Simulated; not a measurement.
Two states of TiTe

```yaml
crystal:
  lattice:
    - [5.99380, 2.99690, 2.99690]
    - [2.99690, 5.99380, 2.99690]
    - [2.99690, 2.99690, 5.99380]
  atoms:
    - { symbol: Ti, position: [0.00000, 0.00000, 0.00000] }
    - { symbol: Ti, position: [0.50000, 0.50000, 0.50000] }
    - { symbol: Te, position: [0.25000, 0.25000, 0.25000] }
    - { symbol: Te, position: [0.75000, 0.75000, 0.75000] }
```

The numbers come from plane-wave PAW DFT: PBE, 420 eV, 6×6×6 Γ-centred k points, fermi-dirac occupations (width 0.1 eV). Nothing was relaxed.

State A: Ti1 up, Ti2 down (collinear spin). State B: Ti1 up, Ti2 up (collinear spin).

Q: Which state is lower, and how do they differ?

A: State A is lower by 31.3 meV an atom at zero smearing; in free energy at this smearing B lies +26.6 meV an atom from A.

```tsv
state	free energy (meV/atom)	largest moment in a small sphere (μB)	net moment (μB/cell)	gap on mesh (eV)	pressure (GPa)	largest force (eV/Å)
A	0.0	1.51	0.00	metal	-6.0	0.00
B	26.6	1.55	3.66	metal	-5.7	0.00
```

Origin: a known structure type with other elements, at an estimated volume, so it need not be a known compound.

Of two timed runs behind this (inputs of 4 atoms), the shorter took 67 s of wall time and the longer 80 s, on one thread of Arm Neoverse V1. Launch command: `dft run input.yaml --threads 1 --pin off --max-ram 2560MiB --backend cpu --events-out ev --progress --plain --runs-dir out`. The hosts were shared, and the program was a development build.
